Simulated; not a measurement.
# Energy ranking of Hf2TiN3 structures

These are results of an electronic-structure code, DFT PBE, scalar-relativistic, plane waves, PAW, not measurements. All cells share a 420 eV cutoff and Γ-centred k meshes spaced at most about 0.3 Å⁻¹ (about 0.25 or finer for metals, 2π included). No spin polarisation.

The zero of energy is the elements' standard structures at the same level (N₂ as a molecule); no fitted shifts are applied.

Temperature and zero-point effects are left out. Only the structures computed here compete, so a lower one can exist. The k mesh leaves some 4 meV/atom of noise in the energy of each metallic cell. These runs have no spin–orbit coupling, which can matter for Hf. A magnetic state wasn't ruled out in cells without spin, among them P-3m1.

Invented guesses were relaxed alike, and ends that match in structure were merged. ΔE counts from the first row. Coordination counts N atoms around Hf and Ti (those within 1.25 times the shortest such distance or 1.15 times the sum of covalent radii, 1.27 where that leaves under three). The ends were matched against large subsets of the Crystallography Open Database and the Materials Project, so a missing match doesn't prove that a structure is unreported.

```
#                          reached from  type and space group  atoms  Å³/atom  coordination  ΔE (meV/atom)  gap on mesh (eV)  in databases                               checks
1  Hf and Ti ordered on rock salt sites      I4/mmm (No. 139)      6     11.2    Hf 6, Ti 6              0              0.00      no match                                    -
2  Hf and Ti ordered on rock salt sites       P-3m1 (No. 164)      6     11.1    Hf 6, Ti 6              7              0.00      no match  no imaginary mode on a 3×3×1 q mesh
3        Ti/Hf ordered on a cell of HfN       P-62m (No. 189)     12     11.1    Hf 6, Ti 6             69              0.00      no match                                    -
4        Ti/Hf ordered on a cell of HfN    P6_3/mmc (No. 194)     12     11.1    Hf 6, Ti 6             78              0.00      no match                                    -
```

The lowest: Space group I4/mmm (No. 139), tetragonal, a = 3.159 Å, c = 13.448 Å. Hf is surrounded by 6 N at 2.14–2.34 Å, 4 Ti at 3.10 Å and 8 Hf at 3.16–3.30 Å; Ti is surrounded by 6 N at 2.23–2.24 Å and 8 Hf at 3.10 Å; N on a site of symmetry 4mm is surrounded by 5 Hf at 2.24–2.34 Å and 1 Ti at 2.24 Å; N on a site of symmetry 4/mmm has 2 Hf at 2.14 Å and 4 Ti at 2.23 Å. Its energy over the elements is −1.66 eV/atom. A negative formation energy is needed for stability but isn't enough: competing phases decide. An observed structure of this formula, if there is one, may be missing.

```cif
data_structure
_symmetry_space_group_name_H-M 'P 1'
_symmetry_Int_Tables_number 1
_cell_length_a 7.0853
_cell_length_b 7.0853
_cell_length_c 7.0853
_cell_angle_alpha 154.238
_cell_angle_beta 154.238
_cell_angle_gamma 36.753
_cell_volume 67.10
loop_
_atom_site_label
_atom_site_type_symbol
_atom_site_fract_x
_atom_site_fract_y
_atom_site_fract_z
_atom_site_occupancy
Hf1 Hf 0.65944 0.65944 0.00000 1
Hf2 Hf 0.34056 0.34056 0.00000 1
Ti1 Ti 0.00000 0.00000 0.00000 1
N1 N 0.16687 0.16687 0.00000 1
N2 N 0.83313 0.83313 0.00000 1
N3 N 0.50000 0.50000 0.00000 1
```

The second: Space group P-3m1 (No. 164), trigonal, a = 3.164 Å, c = 7.674 Å. Hf has 6 N at 2.23–2.27 Å, 3 Ti at 3.09 Å and 9 Hf at 3.16–3.26 Å; around Ti lie 6 N at 2.19 Å and 6 Hf at 3.09 Å; around N on a site of symmetry 3m lie 3 Ti at 2.19 Å and 3 Hf at 2.23 Å; N on a site of symmetry -3m is surrounded by 6 Hf at 2.27 Å. Counting N atoms around Hf and Ti, the first and the second both have Hf 6, Ti 6. Shaken at random and relaxed again, row 2 came back. Shaken at random and relaxed again, row 4 came back. Cells without such a test can be saddle points.

```cif
data_structure
_symmetry_space_group_name_H-M 'P-3m1'
_symmetry_Int_Tables_number 164
_cell_length_a 3.1640
_cell_length_b 3.1640
_cell_length_c 7.6737
_cell_angle_alpha 90.000
_cell_angle_beta 90.000
_cell_angle_gamma 120.000
_cell_volume 66.53
loop_
_atom_site_label
_atom_site_type_symbol
_atom_site_symmetry_multiplicity
_atom_site_Wyckoff_symbol
_atom_site_fract_x
_atom_site_fract_y
_atom_site_fract_z
_atom_site_occupancy
Hf1 Hf 2 d 0.33333 0.66667 0.67576 1
Ti1 Ti 1 a 0.00000 0.00000 0.00000 1
N1 N 2 d 0.66667 0.33333 0.84226 1
N2 N 1 b 0.00000 0.00000 0.50000 1
```

Some types were kept out of the candidates beforehand, so the set may lack a known form.
